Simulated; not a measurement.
# CaIn2As2: a short molecular-dynamics run

A trajectory of CaIn2As2, a distorted structure with 10 atoms that was not relaxed first: 20 steps of 1 fs under a Langevin thermostat and barostat at 300 K and 0 GPa.

All numbers below are computed with an electronic-structure code (DFT LDA, plane waves, PAW, scalar-relativistic, no spin polarisation).

### Step 1. The system as given

The cell holds 10 atoms (As4Ca2In4): a = 4.098 Å, b = 4.161 Å, c = 18.148 Å, α = 88.46°, β = 89.42°, γ = 119.02°.

As a file:

```xyz
10
Lattice="4.0976 0.0171 0.0208 -2.0340 3.6297 0.0560 0.0890 0.3279 18.1446" Properties=species:S:1:pos:R:3 pbc="T T T"
In    0.2144    2.2954    3.2139
In    2.1236    1.5854   12.2376
In   -0.1259    2.5651    5.7639
In    1.9634    1.8492   15.0248
As    0.1283    2.6596   11.0144
As    1.9416    1.0118    1.8893
As    0.2736    2.8259   16.0437
As    2.2294    1.4500    7.4276
Ca    0.0736    0.5371   18.0965
Ca    0.4615    0.2548    9.0055
```

### Step 2. Molecular dynamics

The input, input.yaml:

```yaml
crystal:
  lattice:
    - [4.097611, 0.017147, 0.020823]
    - [-2.033956, 3.629655, 0.056045]
    - [0.088979, 0.327912, 18.144624]
  atoms:
    - { symbol: In, position: [0.353785, 0.614949, 0.174821] }
    - { symbol: In, position: [0.688693, 0.37277, 0.672507] }
    - { symbol: In, position: [0.29839, 0.676819, 0.315229] }
    - { symbol: In, position: [0.675495, 0.431671, 0.825947] }
    - { symbol: As, position: [0.353964, 0.676465, 0.604537] }
    - { symbol: As, position: [0.603956, 0.266642, 0.102609] }
    - { symbol: As, position: [0.393622, 0.697062, 0.881609] }
    - { symbol: As, position: [0.713569, 0.359304, 0.407424] }
    - { symbol: Ca, position: [0.024998, 0.057784, 0.997143] }
    - { symbol: Ca, position: [0.114188, 0.024827, 0.496108] }
kpoints:
  mp_grid: { grid: [4, 4, 1] }
magnetization:
  spin_polarized: false
scf:
  occupations: { method: fermi_dirac, width: 0.1 }
hamiltonian:
  pseudopotentials: { kind: paw }
  xc: lda
basis:
  ecutwfc: 420
md:
  timestep: 1.0
  n_steps: 20
  ensemble: npt_langevin
  temperature: 300.0
  initial_velocities: maxwell_boltzmann
  seed: 866519
  pressure: 0.0
```

Started as:

```bash
$ dft run input.yaml --threads 2 --pin off --max-ram 2560MiB --backend cpu --events-out ev --progress --plain --runs-dir out
```

The log of the run:

```text
Warning: md: disabling space-group detection — thermal motion breaks the input geometry's symmetry, so no spatial operation reduces the k-mesh or symmetrises the density; time reversal is kept, so that k and −k are solved as one point where they differ and the mesh holds both, and exact exchange and, on two spinor components, a DFT+U term hold to it where the run has them: on two components no moment then forms, and a state that bears one, which a typed moment (crystal.atoms[].spin; refused beside efield: under a hybrid functional) reaches, can lie lower, under hf by electronvolts; crystal.symmetry.detect: false (a key that needs symmetry detection or time reversal refuses this as the deck is read) with time_reversal: false beside it drops time reversal too
Warning: RAYON_NUM_THREADS=2 ignored (pool sized by the plan → 2); use --threads N
Engine: dft, aarch64-unknown-linux-gnu
Pseudopotentials: kind: paw
Pseudopotential: In, paw, valence charge 13, recommended cutoff 420 eV (normal), In.paw
Pseudopotential: As, paw, valence charge 15, recommended cutoff 420 eV (normal), As.paw
Pseudopotential: Ca, paw, valence charge 10, recommended cutoff 420 eV (normal), Ca.paw
Functional definition: SPW92
  exchange = slater_x
  correlation = pw_c
Crystal: 10 atoms, lattice volume = 270.400 Å³
Basis set: ecut = 420 eV (smoothed over ±3.0 %; plane waves to 437.0 eV, density to 1747.9 eV), 5563 PW (Γ)
Bands: 80, of which v1, the nominal top of the filled ones, is band 66 counted from 1 (65 counted from 0)
Symmetry: 1 space group operations
k-points: 10 of 16 (time reversal used)
Non-local potential: In, projectors of the file, l = 0: 2, l = 1: 2, l = 2: 2, l = 3: 2
Non-local potential: As, projectors of the file, l = 0: 2, l = 1: 2, l = 2: 3, l = 3: 1
Non-local potential: Ca, projectors of the file, l = 0: 3, l = 1: 2, l = 2: 2
PAW form: soft (Blöchl's): semilocal exchange-correlation on the pseudo side does not see the compensation charge
PAW frozen core: In, regenerated for the run's functional, and the local potential with it (the file was generated under x = pbe(κ = 0.804, μ = 0.2195149727645171), c = pbe(β = 0.06672455060314922))
PAW frozen core: As, regenerated for the run's functional, and the local potential with it (the file was generated under x = pbe(κ = 0.804, μ = 0.2195149727645171), c = pbe(β = 0.06672455060314922))
PAW frozen core: Ca, regenerated for the run's functional, and the local potential with it (the file was generated under x = pbe(κ = 0.804, μ = 0.2195149727645171), c = pbe(β = 0.06672455060314922))
PAW one-centre angular grid: In, 590 points (default); XC on 64 Gauss nodes
PAW one-centre angular grid: As, 590 points (default); XC on 64 Gauss nodes
PAW one-centre angular grid: Ca, 110 points (default); XC on 64 Gauss nodes
Initial density: superposition of atomic densities (neutral atoms: chi_scale 0, normalization atom), corrected by the library's trained network
Initial wavefunctions: pseudopotential atomic-orbital guess
Functional: x = slater, c = lda
SCF iter   1: F=—  HF=-44472.017720 eV  |F-HF|=—  |Δ(HF+E_count)|=         —  Δρ=6.16e-3  dr2=1.16e-1  ethr=1.77e-3  ⟨swp⟩=10.6  Hψ=3618  notcnv=0  defer=1
preconditioner: auto → LDOS  [metal: Δε(μ)=0.109 eV  Ē_g=12.573 eV  σ=0.100 eV  W_gap=0.26  n_scr=68 (ndim 8)  ℏωp=19.7 eV  f_vac=0.028  D(μ)=1.52/eV (n_scr^D=4)  β→1.0]
SCF iter   2: F=—  HF=-44472.034087 eV  |F-HF|=—  |Δ(HF+E_count)|=   1.64e-2  Δρ=4.16e-3  dr2=1.95e-1  ethr=8.80e-5  ⟨swp⟩=3.0  Hψ=1547  notcnv=0  defer=15
SCF iter   3: F=—  HF=-44471.998210 eV  |F-HF|=—  |Δ(HF+E_count)|=   3.59e-2  Δρ=1.10e-3  dr2=2.42e-2  ethr=8.80e-5  ⟨swp⟩=3.6  Hψ=1590  notcnv=0  defer=14
SCF iter   4: F=—  HF=-44471.994112 eV  |F-HF|=—  |Δ(HF+E_count)|=   4.10e-3  Δρ=4.32e-4  dr2=8.76e-4  ethr=1.83e-5  ⟨swp⟩=2.0  Hψ=1163  notcnv=0  defer=14
SCF iter   5: F=—  HF=-44471.993813 eV  |F-HF|=—  |Δ(HF+E_count)|=   2.99e-4  Δρ=8.03e-5  dr2=3.69e-5  ethr=6.63e-7  ⟨swp⟩=2.0  Hψ=1428  notcnv=0  defer=14
SCF iter   6: F=—  HF=-44471.993809 eV  |F-HF|=—  |Δ(HF+E_count)|=   3.76e-6  Δρ=2.12e-5  dr2=2.77e-6  ethr=2.79e-8  ⟨swp⟩=2.0  Hψ=1427  notcnv=0  defer=14
SCF iter   7: F=—  HF=-44471.993476 eV  |F-HF|=—  |Δ(HF+E_count)|=   3.33e-4  Δρ=6.61e-6  dr2=1.81e-7  ethr=2.10e-9  ⟨swp⟩=2.0  Hψ=1444  notcnv=0  defer=14
SCF iter   8: F=—  HF=-44471.993476 eV  |F-HF|=—  |Δ(HF+E_count)|=   1.91e-8  Δρ=2.36e-6  dr2=3.35e-8  ethr=1.37e-10  ⟨swp⟩=2.0  Hψ=1434  notcnv=0  defer=14
SCF iter   9: F=-44471.993476 eV  HF=-44471.993476 eV  |F-HF|=3.64e-10  |Δ(HF+E_count)|=   4.13e-9  Δρ=6.32e-7  dr2=1.13e-9  ethr=7.58e-12  ⟨swp⟩=4.2  Hψ=2714  notcnv=0
SCF 1 converged in 9 iterations: F = -44471.993476 eV  dr2 = 1.13e-9
md step     0: t =     0.00 fs  T =   270.0 K  F+E_penalty+E_count = -44471.99347574 eV  E_kin = 0.349002 eV  conserved = -44471.78924246 eV  P_inst = 0.3127 GPa  V = 270.4004 Å³  selection 1  (9 SCF iters)
[... from here on, the SCF cycles and remarks between the steps are left out, and one step in 2 is shown ...]
md step     1: t =     1.00 fs  T =   263.2 K  F+E_penalty+E_count = -44472.00780721 eV  E_kin = 0.340263 eV  conserved = -44471.78927081 eV  P_inst = 0.2754 GPa  V = 270.4128 Å³  selection 1  (6 SCF iters)
md step     3: t =     3.00 fs  T =   309.2 K  F+E_penalty+E_count = -44472.06630228 eV  E_kin = 0.399672 eV  conserved = -44471.78937101 eV  P_inst = 0.1978 GPa  V = 270.3907 Å³  selection 1  (6 SCF iters)
md step     5: t =     5.00 fs  T =   390.8 K  F+E_penalty+E_count = -44472.15942773 eV  E_kin = 0.505104 eV  conserved = -44471.78945988 eV  P_inst = 0.1356 GPa  V = 270.1233 Å³  selection 1  (5 SCF iters)
md step     7: t =     7.00 fs  T =   488.7 K  F+E_penalty+E_count = -44472.27733597 eV  E_kin = 0.631745 eV  conserved = -44471.78958241 eV  P_inst = 0.1065 GPa  V = 269.5465 Å³  selection 1  (5 SCF iters)
md step     9: t =     9.00 fs  T =   545.1 K  F+E_penalty+E_count = -44472.40904874 eV  E_kin = 0.704614 eV  conserved = -44471.78961199 eV  P_inst = 0.0610 GPa  V = 268.8352 Å³  selection 1  (4 SCF iters)
md step    11: t =    11.00 fs  T =   694.9 K  F+E_penalty+E_count = -44472.54461098 eV  E_kin = 0.898223 eV  conserved = -44471.78972668 eV  P_inst = 0.0820 GPa  V = 268.0124 Å³  selection 1  (5 SCF iters)
md step    13: t =    13.00 fs  T =   766.3 K  F+E_penalty+E_count = -44472.68155740 eV  E_kin = 0.990561 eV  conserved = -44471.78975598 eV  P_inst = 0.0983 GPa  V = 267.0332 Å³  selection 1  (4 SCF iters)
md step    15: t =    15.00 fs  T =   905.0 K  F+E_penalty+E_count = -44472.81284274 eV  E_kin = 1.169833 eV  conserved = -44471.78983808 eV  P_inst = 0.1697 GPa  V = 266.0353 Å³  selection 1  (4 SCF iters)
md step    17: t =    17.00 fs  T =   953.1 K  F+E_penalty+E_count = -44472.93807793 eV  E_kin = 1.231927 eV  conserved = -44471.78984866 eV  P_inst = 0.2109 GPa  V = 265.0371 Å³  selection 1  (5 SCF iters)
md step    19: t =    19.00 fs  T =  1079.9 K  F+E_penalty+E_count = -44473.05632552 eV  E_kin = 1.395874 eV  conserved = -44471.78987344 eV  P_inst = 0.3195 GPa  V = 263.9847 Å³  selection 1  (4 SCF iters)
md step    20: t =    20.00 fs  T =  1097.8 K  F+E_penalty+E_count = -44473.11149224 eV  E_kin = 1.418961 eV  conserved = -44471.78986991 eV  P_inst = 0.3544 GPa  V = 263.4735 Å³  selection 1  (7 SCF iters)
[... 4 lines left out ...]
eigensolver tolerance schedule: the retry pair's looser diagonalisation over-reported the residual by 460817.11 of it (diagonalisation noise at an unbounded share of the residual, at the tolerance the schedule requests for it); recorded, not acted on — ethr = c·dr2/N_el stays at c = 1.0e-1
[... 3 lines left out ...]
SCF 22 converged in 3 iterations: F = -44473.111508 eV  dr2 = 5.33e-9
SCF converged after 3 iterations
Free energy (F): -44473.111508 eV
Harris-Foulkes:  -44473.111508 eV  (|F-HF|=2.88e-9)
Internal energy: -44473.067940 eV  (E = F + TS)
E sigma→0 (E₀):  -44473.089724 eV
Entropy (-TS):   -0.043568 eV (-4.357 meV/atom)
Fermi energy:    8.652976 eV
--- Per-component energies (eV) ---
  E_band       = -1468.752180
  E_kinetic    = 1951.297416
  E_local      = -14257.716120  (includes V_loc(G=0)·N_el)
  E_nonlocal   = -1047.980609
  E_hartree    = 6694.427875
  E_xc         = -1443.992648
  E_vxc        = -1067.286574  (∫ρ·V_xc dr)
  E_paw        = -24707.789792  (= ΣΔE_a)
  E_vpaw       = -435.925845  (= ΣTr[D̂ρ^β])
  E_aug_tail   = 0.000127  (compensation charges beyond the density's cutoff)
  E_ewald      = -11671.319588
  E_core_change = 10.005397  (= ΣΔE_core)
  E_smearing   = -0.043568  (= −TS)
  E_closure    = 0.000000  (closes the sum)
  Σ components = -44473.111508   (vs F -44473.111508, Δ=0.00e0)
--- Forces (eV/Å), atoms counted from 1 ---
  atom   1  In    -0.91409378     0.23334653    -1.27085970
  atom   2  In     0.17192216    -0.49478818     0.38280995
  atom   3  In     0.36036260     0.28294506     2.52758841
  atom   4  In     1.10423506    -0.69093455    -1.13270696
  atom   5  As     0.05139334     0.50954291    -0.40287654
  atom   6  As     1.28349257     0.01318485    -0.25169617
  atom   7  As    -1.10582807     0.54725118     1.36179903
  atom   8  As    -0.00774060    -0.10372344    -1.54245908
  atom   9  Ca    -0.15995864    -0.19734953    -0.07116883
  atom  10  Ca    -0.78378438    -0.09947276     0.39957019
  max |Σ_I F_I| component: 2.08e-6 eV/Å
--- Stress (GPa, compression-positive) ---
        2.064877      -0.974003      -2.196876
       -0.974003      -1.121359      -0.689028
       -2.196876      -0.689028      -1.606143
  P = ⅓ Tr σ = -0.2209 GPa (-2.209 kbar)
--- MD trajectory: 20 steps, t = 0.0 → 20.0 fs ---
  final state: T = 1097.8 K   F+E_penalty+E_count = -44473.11149224 eV   E_kin = 1.418961 eV
  conserved energy: peak-to-peak 6.377e-4 eV (6.377e-5 eV/atom) over 20.0 fs
  cell: V = 263.4735 Å³ at the end; means of 21 rows, the approach among them: V = 267.8872 Å³, P_inst = 0.1749 GPa
  mean static stress (GPa): xx 2.5734  yy -1.5400  zz -1.5064  yz -0.1169  xz -3.0627  xy -1.8514
  the result is of one more SCF, on plane waves selected at the last cell: its energy does not rank with the rows'
```

Wall time 2.2 min (2 threads of Arm Neoverse V2, shared host); peak memory 0.75 GiB.

### Step 3. What the atoms did

The trajectory, step by step (energies from step 0); msd is the mean square displacement from the start, the centre of mass held:

```csv
time (fs),T (K),potential energy change (meV/atom),conserved energy change (meV/atom),volume (Å³/atom),pressure (GPa),msd As (Å²),msd Ca (Å²),msd In (Å²)
0.0,270,0.0,0.00,27.04,0.3,0.000,0.000,0.000
1.0,263,-1.4,0.00,27.04,0.3,0.000,0.000,0.000
2.0,270,-3.8,-0.01,27.04,0.2,0.000,0.000,0.000
3.0,309,-7.3,-0.01,27.04,0.2,0.000,0.000,0.000
4.0,336,-11.6,-0.02,27.03,0.2,0.000,0.000,0.000
5.0,391,-16.6,-0.02,27.01,0.1,0.000,0.000,0.000
6.0,429,-22.2,-0.03,26.99,0.1,0.000,0.000,0.000
7.0,489,-28.4,-0.03,26.95,0.1,0.001,0.000,0.000
8.0,540,-35.0,-0.04,26.92,0.1,0.001,0.001,0.001
9.0,545,-41.6,-0.04,26.88,0.1,0.001,0.001,0.001
10.0,623,-48.2,-0.04,26.84,0.1,0.001,0.001,0.001
11.0,695,-55.1,-0.05,26.80,0.1,0.002,0.001,0.001
12.0,737,-62.1,-0.05,26.76,0.1,0.002,0.001,0.001
13.0,766,-68.8,-0.05,26.70,0.1,0.003,0.002,0.002
14.0,826,-75.4,-0.06,26.65,0.1,0.004,0.002,0.002
15.0,905,-81.9,-0.06,26.60,0.2,0.004,0.003,0.002
16.0,935,-88.3,-0.06,26.56,0.2,0.005,0.003,0.003
17.0,953,-94.5,-0.06,26.50,0.2,0.006,0.004,0.003
18.0,1042,-100.5,-0.06,26.45,0.3,0.007,0.004,0.004
19.0,1080,-106.3,-0.06,26.40,0.3,0.008,0.005,0.004
20.0,1098,-111.8,-0.06,26.35,0.4,0.009,0.006,0.005
```

time (fs), T (K) and a bar:
```
      0.0        270 
      1.0        263 
      2.0        270 
      3.0        309 ##
      4.0        336 ###
      5.0        391 #####
      6.0        429 ######
      7.0        489 ########
      8.0        540 ##########
      9.0        545 ##########
     10.0        623 #############
     11.0        695 ################
     12.0        737 #################
     13.0        766 ##################
     14.0        826 ####################
     15.0        905 #######################
     16.0        935 ########################
     17.0        953 #########################
     18.0       1042 ############################
     19.0       1080 #############################
     20.0       1098 ##############################
```

### Step 4. Positions and forces

Positions (Å) and forces (eV/Å):

```xyz
10
Lattice="4.098 0.017 0.021 -2.034 3.630 0.056 0.089 0.328 18.145" Properties=species:S:1:pos:R:3:forces:R:3 pbc="T T T" time_fs=2.0 T=270 dE=-0.0384
In    0.214    2.293    3.215   -0.727    0.103   -1.458
In    2.126    1.584   12.235    0.383   -0.504   -0.010
In   -0.129    2.569    5.758    0.217    0.186    2.784
In    1.967    1.845   15.029    4.345   -2.582   -2.587
As    0.131    2.663   11.018   -0.079    0.490   -0.170
As    1.940    1.010    1.889    1.129    0.160   -0.085
As    0.268    2.829   16.048   -4.453    2.527    3.149
As    2.229    1.454    7.432    0.268    0.100   -1.763
Ca    0.076    0.531   18.094   -0.129   -0.276   -0.366
Ca    0.461    0.257    9.005   -0.954   -0.203    0.506
10
Lattice="4.096 0.017 0.021 -2.033 3.628 0.056 0.089 0.328 18.138" Properties=species:S:1:pos:R:3:forces:R:3 pbc="T T T" time_fs=5.0 T=391 dE=-0.1660
In    0.211    2.288    3.214   -0.724    0.104   -1.522
In    2.129    1.582   12.226    0.378   -0.501    0.045
In   -0.135    2.572    5.750    0.203    0.192    2.848
In    1.974    1.836   15.027    3.903   -2.328   -2.360
As    0.135    2.666   11.018   -0.092    0.496   -0.202
As    1.936    1.008    1.886    1.137    0.147   -0.078
As    0.253    2.835   16.049   -4.003    2.266    2.875
As    2.227    1.460    7.432    0.273    0.098   -1.780
Ca    0.078    0.523   18.081   -0.131   -0.270   -0.341
Ca    0.458    0.260    8.999   -0.943   -0.204    0.515
10
Lattice="4.092 0.017 0.021 -2.031 3.624 0.056 0.089 0.327 18.118" Properties=species:S:1:pos:R:3:forces:R:3 pbc="T T T" time_fs=8.0 T=540 dE=-0.3498
In    0.206    2.280    3.209   -0.734    0.112   -1.556
In    2.132    1.580   12.207    0.351   -0.503    0.097
In   -0.138    2.574    5.741    0.208    0.207    2.870
In    1.981    1.825   15.013    3.352   -2.010   -2.078
As    0.136    2.667   11.009   -0.080    0.504   -0.236
As    1.932    1.007    1.882    1.150    0.131   -0.086
As    0.232    2.843   16.040   -3.444    1.939    2.549
As    2.224    1.466    7.424    0.244    0.074   -1.768
Ca    0.079    0.513   18.051   -0.129   -0.263   -0.305
Ca    0.450    0.261    8.987   -0.918   -0.190    0.512
10
Lattice="4.088 0.017 0.021 -2.029 3.621 0.056 0.089 0.327 18.100" Properties=species:S:1:pos:R:3:forces:R:3 pbc="T T T" time_fs=10.0 T=623 dE=-0.4822
In    0.202    2.274    3.205   -0.742    0.117   -1.567
In    2.134    1.577   12.190    0.333   -0.507    0.140
In   -0.141    2.575    5.734    0.217    0.218    2.873
In    1.986    1.816   14.998    2.968   -1.788   -1.887
As    0.137    2.667   11.000   -0.072    0.512   -0.265
As    1.930    1.006    1.878    1.157    0.123   -0.091
As    0.216    2.848   16.032   -3.053    1.707    2.330
As    2.221    1.469    7.417    0.216    0.052   -1.751
Ca    0.080    0.505   18.027   -0.127   -0.257   -0.281
Ca    0.443    0.261    8.979   -0.898   -0.178    0.500
10
Lattice="4.083 0.017 0.021 -2.027 3.617 0.056 0.089 0.327 18.081" Properties=species:S:1:pos:R:3:forces:R:3 pbc="T T T" time_fs=12.0 T=737 dE=-0.6206
In    0.198    2.268    3.199   -0.761    0.128   -1.547
In    2.135    1.574   12.172    0.312   -0.508    0.186
In   -0.143    2.576    5.728    0.233    0.229    2.845
In    1.992    1.807   14.982    2.570   -1.555   -1.700
As    0.137    2.668   10.990   -0.060    0.515   -0.293
As    1.927    1.005    1.875    1.172    0.110   -0.106
As    0.198    2.854   16.023   -2.644    1.465    2.109
As    2.217    1.471    7.408    0.183    0.028   -1.726
Ca    0.081    0.498   18.000   -0.128   -0.249   -0.253
Ca    0.436    0.262    8.971   -0.877   -0.164    0.485
10
Lattice="4.075 0.017 0.021 -2.023 3.610 0.056 0.088 0.326 18.046" Properties=species:S:1:pos:R:3:forces:R:3 pbc="T T T" time_fs=15.0 T=905 dE=-0.8194
In    0.193    2.256    3.189   -0.814    0.165   -1.469
In    2.136    1.570   12.141    0.274   -0.508    0.258
In   -0.148    2.577    5.720    0.269    0.249    2.763
In    2.001    1.794   14.953    1.990   -1.218   -1.453
As    0.137    2.670   10.972   -0.034    0.519   -0.336
As    1.922    1.005    1.872    1.217    0.074   -0.155
As    0.169    2.864   16.005   -2.044    1.113    1.804
As    2.210    1.475    7.392    0.124   -0.013   -1.676
Ca    0.085    0.489   17.952   -0.136   -0.236   -0.196
Ca    0.423    0.263    8.956   -0.847   -0.144    0.460
10
Lattice="4.068 0.017 0.021 -2.019 3.603 0.056 0.088 0.326 18.012" Properties=species:S:1:pos:R:3:forces:R:3 pbc="T T T" time_fs=18.0 T=1042 dE=-1.0046
In    0.187    2.245    3.177   -0.879    0.209   -1.353
In    2.137    1.564   12.108    0.219   -0.505    0.335
In   -0.152    2.577    5.715    0.319    0.269    2.634
In    2.012    1.778   14.923    1.440   -0.893   -1.244
As    0.134    2.671   10.952    0.010    0.519   -0.378
As    1.918    1.006    1.870    1.264    0.033   -0.217
As    0.138    2.875   15.990   -1.466    0.767    1.526
As    2.202    1.479    7.374    0.052   -0.062   -1.605
Ca    0.088    0.479   17.902   -0.147   -0.215   -0.126
Ca    0.409    0.263    8.940   -0.813   -0.121    0.428
10
Lattice="4.062 0.017 0.021 -2.016 3.598 0.056 0.088 0.325 17.988" Properties=species:S:1:pos:R:3:forces:R:3 pbc="T T T" time_fs=20.0 T=1098 dE=-1.1180
In    0.182    2.238    3.169   -0.914    0.233   -1.271
In    2.138    1.560   12.086    0.172   -0.495    0.383
In   -0.154    2.578    5.713    0.360    0.283    2.528
In    2.019    1.767   14.902    1.104   -0.691   -1.133
As    0.131    2.672   10.939    0.051    0.510   -0.403
As    1.915    1.006    1.867    1.283    0.013   -0.252
As    0.116    2.883   15.980   -1.106    0.547    1.362
As    2.196    1.481    7.360   -0.008   -0.104   -1.542
Ca    0.090    0.473   17.869   -0.160   -0.197   -0.071
Ca    0.398    0.263    8.929   -0.784   -0.099    0.400
```

### Step 5. Results

| quantity | value |
| --- | --- |
| length | 20 steps of 1 fs |
| temperature, first and last step | 270 and 1098 K |
| temperature, second half | mean 878 K, from 623 to 1098 K |
| potential energy, second half | -81 meV/atom from the start |
| largest change of the conserved energy | 0.06 meV/atom |
| volume, first and last step | 27.04 and 26.35 Å³/atom |
| mean square displacement, second half | As 0.005, Ca 0.003, In 0.003 Å² |

What this shows: Against a set 300 K the second half averages 878 K, going from 623 to 1098 K over that half. The conserved energy strays from its start by at most 0.06 meV/atom, under 0.1 % of the mean kinetic energy, so a step of 1 fs is short enough over this time. No atom gets farther than 0.18 Å from its start, with the drift of the whole removed, against a typical distance of 2.6 Å between sites at the start. The volume changes by -2.6 % from first to last step, and is still moving at the end, so it is no equilibrium value. 20 fs on 10 atoms is far too short and small for converged averages.
